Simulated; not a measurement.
A set of 12 reactions (hydrogen abstraction), with CCSD(T)/CBS values in kJ/mol:

```
                                                  reaction      ΔE
      `C[O][AlH][O]C` + `[SiH3]`• → `C[O][Al][O]C`• + SiH₄   -24.1
  `N[Si](F)(F)Cl` + `[SiH3]`• → `[NH][Si](F)(F)Cl`• + SiH₄   107.9
    `[CH3][SbH2]` + `F[C](F)F`• → `[CH3][SbH]`• + `FC(F)F`  -177.9
             `[CH3][SbH2]` + `[OH]`• → `[CH3][SbH]`• + H₂O  -228.6
`[OH][Al]([F])[F]` + `[SiH3]`• → `[O][Al]([F])[F]`• + SiH₄   144.4
                   `[CH3][SbH2]` + H• → `[CH3][SbH]`• + H₂  -159.7
        `[OH][SnH2][F]` + `[CH3]`• → `[OH][SnH][F]`• + CH₄  -141.6
`C[O][AlH][O]C` + `F[C](F)F`• → `C[O][Al][O]C`• + `FC(F)F`   -96.1
                  `BrCBr` + `[SiH3]`• → `Br[CH]Br`• + SiH₄    33.0
                     `[AlH2][Br]` + H• → `[AlH][Br]`• + H₂   -91.7
                  `[NH2][AlH2]` + F• → `[NH2][AlH]`• + H–F  -217.2
            `N[SiH](O)F` + `[SiH3]`• → `N[Si](O)F`• + SiH₄    23.4
```

Program: an electronic-structure code. Geometries: PBE0-D4/def2-TZVP. ΔE: electronic, gas phase. CBS: MP2 limit from def2 TZ/QZ plus the TZ coupled-cluster correction, frozen cores. This one scheme is used for every species, atoms too. DFT in def2-TZVPP. B3LYP here is the variant with VWN-RPA as its local correlation; programs differ in this. HSE06 is defined as in plane-wave codes. Open shells (•) are unrestricted, without spin–orbit coupling. Spin–orbit coupling would lower the free atoms: a little for F. Elements past krypton have def2 core potentials. Bonds to Br, Sb, Sn are less sure, by a few kJ/mol each and by 10 to 20 or more in all where they break to atoms, as the def2 sets lack core-valence functions. Scalar relativity is left out up to krypton. Each species was taken in one conformer, which may not be the lowest.

**Question.** Give the mean, mean absolute and largest difference (level minus CCSD(T)/CBS, kJ/mol) for: PBE-D4, r2SCAN0-D4, HSE06-D4, ωB97X-V, PBE-QIDH, PBE, r2SCAN, B3LYP, HF/def2-SVP, MP2/def2-SVP, CCSD(T)/def2-SVP, HF/def2-QZVPP, MP2/CBS(def2), CCSD/CBS(def2). (Estimate.)

**Answer.** The calculation gave: 
```tsv
level	mean	mean absolute	largest
PBE-D4	-3.4	9.8	-28.1
r2SCAN0-D4	1.4	7.5	16.2
HSE06-D4	0.2	4.3	-13.3
ωB97X-V	2.1	9.4	19.3
PBE-QIDH	2.0	3.1	7.7
PBE	-3.8	9.8	-28.5
r2SCAN	-1.0	6.8	16.1
B3LYP	-3.3	9.8	-17.7
HF/def2-SVP	17.1	36.7	119.9
MP2/def2-SVP	7.1	9.7	20.5
CCSD(T)/def2-SVP	6.7	10.5	40.4
HF/def2-QZVPP	12.0	33.5	103.2
MP2/CBS(def2)	-0.9	14.0	-31.4
CCSD/CBS(def2)	0.5	3.0	7.7
```

The largest T1 diagnostic in the set is 0.018, for `[OH][SnH][F]`• (customary mark 0.045).

CCSD(T)/CBS is a level of theory with its own doubt, and the functionals carry their triple-zeta basis error, so these figures describe this set and don't rank the functionals.

Wall times of runs on species here (2 to 12 atoms): PBE-D4/def2-TZVPP single point (28 runs), 0.1 to 5.5 s each on 2 to 4 threads; PBE0-D4/def2-TZVPP single point (28 runs), 0.05 to 8.5 s each on 2 to 4 threads; r2SCAN0-D4/def2-TZVPP single point (28 runs), 0.15 to 32 s each on 2 to 4 threads; CCSD(T)/def2-TZVPP single point (28 runs), 0.1 s to 3.4 min each on 2 to 4 threads, plus one NVIDIA H100 GPU for 6 of the runs; PBE0-D4/def2-TZVP relaxation (28 runs), 0.15 s to 1.7 min each on 2 to 4 threads, plus one NVIDIA H100 GPU for one of the runs; PBE0-D4/def2-TZVP vibrational analysis (27 runs), 0.15 s to 2.4 min each on 2 to 4 threads, plus one NVIDIA H100 GPU for one of the runs. They ran on various AMD EPYC and Arm Neoverse processors (where recorded). Some hosts and some GPUs were shared with other jobs. The program was a development build.
